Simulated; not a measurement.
An input:

```yaml
crystal:
  lattice:
    - [-2.0888305715, 1.7501004488, 1.3751723635]
    - [1.7501004488, -2.0888305715, 1.3751723635]
    - [3.4906584684, 3.4906584684, -1.9955572037]
  atoms:
    - { symbol: Zn, position: [0.9463240153, 0.0536759847, 1.0] }
    - { symbol: Zn, position: [0.8036759847, 0.1963240153, 0.5] }
hamiltonian:
  xc: rpbe
  pseudopotentials:
    kind: paw
    paw:
      Zn: "pseudopotentials/Zn.paw"
basis:
  ecutwfc: 420
  fft_grid_basis: typed
kpoints:
  mp_grid: { grid: [17, 17, 8], shift: [0, 0, 0] }
magnetization:
  spin_polarized: false
scf:
  occupations: { method: fermi_dirac, width: 0.1 }
  lower_state_search: "off"
output:
  stress: true
```

Output

```
Engine: dft, aarch64-unknown-linux-gnu
Pseudopotentials: kind: paw
Pseudopotential: Zn, paw, valence charge 12, recommended cutoff 420 eV (normal) 
Functional definition: RPBE
  parameter kappa = 0.804
  parameter beta = 0.06672455060314922
  exchange = rpbe_x(kappa = kappa, mu = beta*pi^2/3)
  correlation = pbe_c(beta = beta)
Crystal: 2 atoms, lattice volume = 34.261 Å³
Basis set: ecut = 420 eV, 655 PW (Γ)
Bands: 16, of which v1, the nominal top of the filled ones, is band 12 counted from 1 (11 counted from 0)
Symmetry: 4 space group operations
Space group: C2/c (ITA 15), of the structure as read, at distance tolerance 3.2e-5 Å
k-points: 621 of 2312
Non-local potential: Zn, projectors of the file, l = 0: 2, l = 1: 2, l = 2: 3, l = 3: 1
PAW form: soft (Blöchl's): semilocal exchange-correlation on the pseudo side does not see the compensation charge
PAW frozen core: Zn, regenerated for the run's functional, and the local potential with it (the file was generated under x = pbe(κ = 0.804, μ = 0.2195149727645171), c = pbe(β = 0.06672455060314922))
PAW one-centre angular grid: Zn, 590 points (default); XC on 64 Gauss nodes
Initial density: superposition of atomic densities (neutral atoms: chi_scale 0, normalization atom), corrected by the library's trained network
Initial wavefunctions: pseudopotential atomic-orbital guess
Functional: x = rpbe, c = pbe(β = 0.06672455060314922)
SCF iter   1: F=—  HF=-6648.822645 eV  |F-HF|=—  |Δ(HF+E_count)|=         —  Δρ=6.59e-3  dr2=7.02e-3  ethr=1.77e-3  ⟨swp⟩=5.3  Hψ=48076  notcnv=0
SCF iter   2: F=—  HF=-6648.820622 eV  |F-HF|=—  |Δ(HF+E_count)|=   2.02e-3  Δρ=1.67e-3  dr2=6.50e-4  ethr=2.93e-5  ⟨swp⟩=2.0  Hψ=22349  notcnv=0
SCF iter   3: F=—  HF=-6648.819974 eV  |F-HF|=—  |Δ(HF+E_count)|=   6.48e-4  Δρ=7.31e-4  dr2=9.28e-5  ethr=2.71e-6  ⟨swp⟩=2.0  Hψ=17308  notcnv=0
SCF iter   4: F=—  HF=-6648.820029 eV  |F-HF|=—  |Δ(HF+E_count)|=   5.42e-5  Δρ=2.55e-4  dr2=9.64e-6  ethr=3.87e-7  ⟨swp⟩=2.0  Hψ=17418  notcnv=0
SCF iter   5: F=—  HF=-6648.820028 eV  |F-HF|=—  |Δ(HF+E_count)|=   6.98e-7  Δρ=3.09e-5  dr2=1.59e-7  ethr=4.02e-8  ⟨swp⟩=2.0  Hψ=17404  notcnv=0
SCF iter   6: F=-6648.820028 eV  HF=-6648.820028 eV  |F-HF|=1.60e-8  |Δ(HF+E_count)|=   2.70e-9  Δρ=8.60e-6  dr2=1.47e-8  ethr=4.17e-10  ⟨swp⟩=4.1  Hψ=35188  notcnv=0
SCF 1 converged in 6 iterations: F = -6648.820028 eV  dr2 = 1.47e-8
SCF converged after 6 iterations
Free energy (F): -6648.820028 eV
Harris-Foulkes:  -6648.820028 eV  (|F-HF|=1.60e-8)
Internal energy: -6648.799771 eV  (E = F + TS)
E sigma→0 (E₀):  -6648.809899 eV
Entropy (-TS):   -0.020257 eV (-10.128 meV/atom)
Fermi energy:    9.519814 eV
--- Per-component energies (eV) ---
  E_band       = 67.315774
  E_kinetic    = 259.370268
  E_local      = -3227.890677  (includes V_loc(G=0)·N_el)
  E_nonlocal   = 1222.957486
  E_hartree    = 1350.572266
  E_xc         = -274.332602
  E_vxc        = -101.752423  (∫ρ·V_xc dr)
  E_paw        = -3662.256988  (= ΣΔE_a)
  E_vpaw       = -786.521396  (= ΣTr[D̂ρ^β])
  E_aug_tail   = -0.000693  (compensation charges beyond the density's cutoff)
  E_ewald      = -2317.070841
  E_core_change = -0.147990  (= ΣΔE_core)
  E_smearing   = -0.020257  (= −TS)
  E_closure    = -0.000000  (closes the sum)
  Σ components = -6648.820028   (vs F -6648.820028, Δ=0.00e0)
--- Stress (GPa, compression-positive) ---
       -3.530311      -0.138125       0.091701
       -0.138125      -3.530311       0.091701
        0.091701       0.091701      -4.048370
  P = ⅓ Tr σ = -3.7030 GPa (-37.030 kbar)
```

Launched by

```sh
dft run input.yaml --threads 2 --pin off --max-ram 5120MiB --backend cpu --events-out ev --progress --plain --runs-dir out
```

On 2 threads of Arm Neoverse V1 (shared host) this took about 9 s of wall time and 18 s of CPU time.
